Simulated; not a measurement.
Input

```yaml
crystal:
  lattice:
    - [0.0, 1.8543686482, 1.8543686482]
    - [1.8543686482, 0.0, 1.8543686482]
    - [1.8543686482, 1.8543686482, 0.0]
  atoms:
    - { symbol: P, position: [0.0, 0.0, 0.0] }
hamiltonian:
  xc: lda
  pseudopotentials:
    kind: paw
    paw:
      P: "pseudopotentials/P.paw"
basis:
  ecutwfc: 420
  fft_grid_basis: typed
kpoints:
  mp_grid: { grid: [16, 16, 16], shift: [0, 0, 0] }
magnetization:
  spin_polarized: false
scf:
  occupations: { method: fermi_dirac, width: 0.1 }
  lower_state_search: "off"
output:
  stress: true
  write_density: true
  write_potential: true
  elf: true
  volumetric_format: npy
```

Output

```
Warning: the record states the generating functional pbe (its physics header spells it `PBE`), which answers neither for hamiltonian.xc's functional nor for the lda family's — results may be inconsistent (PPs are generated against a specific XC)
Engine: dft, aarch64-unknown-linux-gnu
Pseudopotentials: kind: paw
Pseudopotential: P, paw, valence charge 5, recommended cutoff 420 eV (normal) 
Functional definition: SPW92
  exchange = slater_x
  correlation = pw_c
Crystal: 1 atoms, lattice volume = 12.753 Å³
Basis set: ecut = 420 eV, 259 PW (Γ)
Bands: 7, of which v1, the nominal top of the filled ones, is band 3 counted from 1 (2 counted from 0)
Symmetry: 48 space group operations
Space group: Fm-3m (ITA 225), of the structure as read, at distance tolerance 2.3e-5 Å
k-points: 145 of 4096
Non-local potential: P, projectors of the file, l = 0: 2, l = 1: 2, l = 2: 2
PAW form: soft (Blöchl's): semilocal exchange-correlation on the pseudo side does not see the compensation charge
PAW frozen core: P, regenerated for the run's functional, and the local potential with it (the file was generated under x = pbe(κ = 0.804, μ = 0.2195149727645171), c = pbe(β = 0.06672455060314922))
PAW one-centre angular grid: P, 110 points (default); XC on 64 Gauss nodes
Initial density: superposition of atomic densities (neutral atoms: chi_scale 0, normalization atom), corrected by the library's trained network
Initial wavefunctions: pseudopotential atomic-orbital guess
Functional: x = slater, c = lda
SCF iter   1: F=—  HF=-725.213304 eV  |F-HF|=—  |Δ(HF+E_count)|=         —  Δρ=5.54e-3  dr2=2.36e-3  ethr=1.77e-3  ⟨swp⟩=5.9  Hψ=9441  notcnv=0
SCF iter   2: F=—  HF=-725.212357 eV  |F-HF|=—  |Δ(HF+E_count)|=   9.47e-4  Δρ=2.16e-3  dr2=2.93e-4  ethr=4.73e-5  ⟨swp⟩=1.2  Hψ=2199  notcnv=0
SCF iter   3: F=—  HF=-725.212269 eV  |F-HF|=—  |Δ(HF+E_count)|=   8.83e-5  Δρ=3.08e-4  dr2=4.12e-6  ethr=5.85e-6  ⟨swp⟩=2.0  Hψ=1313  notcnv=0
SCF iter   4: F=—  HF=-725.212270 eV  |F-HF|=—  |Δ(HF+E_count)|=   1.18e-6  Δρ=2.63e-5  dr2=7.37e-8  ethr=8.24e-8  ⟨swp⟩=2.0  Hψ=1254  notcnv=0
iter 5 did not close the SCF: its close was put off for the readings that it lacked (scf_convergence_deferred on its scf_iter line)
SCF iter   5: F=-725.212270 eV  HF=-725.212270 eV  |F-HF|=7.96e-13  |Δ(HF+E_count)|=   3.36e-8  Δρ=1.14e-6  dr2=7.76e-11  ethr=1.47e-9  ⟨swp⟩=2.4  Hψ=1333  notcnv=0
SCF iter   6: F=-725.212270 eV  HF=-725.212270 eV  |F-HF|=1.25e-12  |Δ(HF+E_count)|=  2.34e-11  Δρ=1.21e-7  dr2=1.76e-12  ethr=1.55e-12  ⟨swp⟩=4.5  Hψ=4653  notcnv=0
SCF 1 converged in 6 iterations: F = -725.212270 eV  dr2 = 1.76e-12
SCF converged after 6 iterations
Free energy (F): -725.212270 eV
Harris-Foulkes:  -725.212270 eV  (|F-HF|=1.25e-12)
Internal energy: -725.192406 eV  (E = F + TS)
E sigma→0 (E₀):  -725.202338 eV
Entropy (-TS):   -0.019864 eV (-19.864 meV/atom)
Fermi energy:    13.126279 eV
--- Per-component energies (eV) ---
  E_band       = 30.914431
  E_kinetic    = 73.046307
  E_local      = -10.606431  (includes V_loc(G=0)·N_el)
  E_nonlocal   = 35.029673
  E_hartree    = 2.138922
  E_xc         = -62.456849
  E_vxc        = -62.587051  (∫ρ·V_xc dr)
  E_paw        = -539.944987  (= ΣΔE_a)
  E_vpaw       = -8.245911  (= ΣTr[D̂ρ^β])
  E_aug_tail   = 0.000004  (compensation charges beyond the density's cutoff)
  E_ewald      = -222.516396
  E_core_change = 0.117351  (= ΣΔE_core)
  E_smearing   = -0.019864  (= −TS)
  E_closure    = 0.000000  (closes the sum)
  Σ components = -725.212270   (vs F -725.212270, Δ=0.00e0)
--- Stress (GPa, compression-positive) ---
       10.997223       0.000000      -0.000000
       -0.000000      10.997223       0.000000
        0.000000      -0.000000      10.997223
  P = ⅓ Tr σ = 10.9972 GPa (109.972 kbar)
--- Band table (eV; the first three rows and the last of 145) ---
  k-point 0: bands = ["-4.5790", "21.1075", "21.1075", "21.1075", "24.6497", "24.6497", "24.6497"]
  k-point 1: bands = ["-4.4588", "19.9084", "20.8644", "20.8644", "24.9626", "25.0147", "25.0147"]
  k-point 2: bands = ["-4.0987", "17.5187", "20.3538", "20.3538", "25.1594", "25.7862", "25.7862"]
  k-point 144: bands = ["6.3676", "7.9943", "7.9943", "9.9936", "25.6376", "27.3980", "27.3980"]
```

Time and hardware: the run behind this took 0.97 s of wall time on 2 threads (processor not recorded). The program was a development build.
